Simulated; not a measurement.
Input and command of a plane-wave DFT calculation:

```yaml
crystal:
  lattice:
    - [4.6867636185, 0.0, 0.0]
    - [0.0, 4.6867636185, 0.0]
    - [0.0, 0.0, 4.6867636185]
  atoms:
    - { symbol: Li, position: [0.0, 0.5, 0.25] }
    - { symbol: Li, position: [0.0, 0.5, 0.75] }
    - { symbol: Li, position: [0.25, 0.0, 0.5] }
    - { symbol: Li, position: [0.75, 0.0, 0.5] }
    - { symbol: Li, position: [0.5, 0.75, 0.0] }
    - { symbol: Li, position: [0.5, 0.25, 0.0] }
    - { symbol: Os, position: [0.0, 0.0, 0.0] }
    - { symbol: Os, position: [0.5, 0.5, 0.5] }
basis:
  ecutwfc: 500
kpoints:
  mp_grid: { grid: [4, 4, 4] }
hamiltonian:
  xc: r2scan
scf:
  occupations: { method: gaussian, width: 0.1 }
  lower_state_search: "off"
output:
  forces: true
  stress: true
  eigenvalues: true
```

```bash
dft run input.yaml --threads 1 --pin off --max-ram 2560MiB --backend cpu --events-out ev --progress --plain --runs-dir out
```

Processor: Intel(R) Xeon(R) Platinum 8488C (Sapphire Rapids), 1 thread, on a host shared with other jobs.

Problem. Estimate time, memory and problem size.

Solution. About 4.9 s on 1 thread of Intel(R) Xeon(R) Platinum 8488C (Sapphire Rapids), on a shared host, peak memory 0.59 GiB. It solves 33 bands at 10 k points (the mesh reduced by the symmetry that the task leaves, which can be less than the crystal's) with about 2601 plane waves, in 7 SCF iterations.
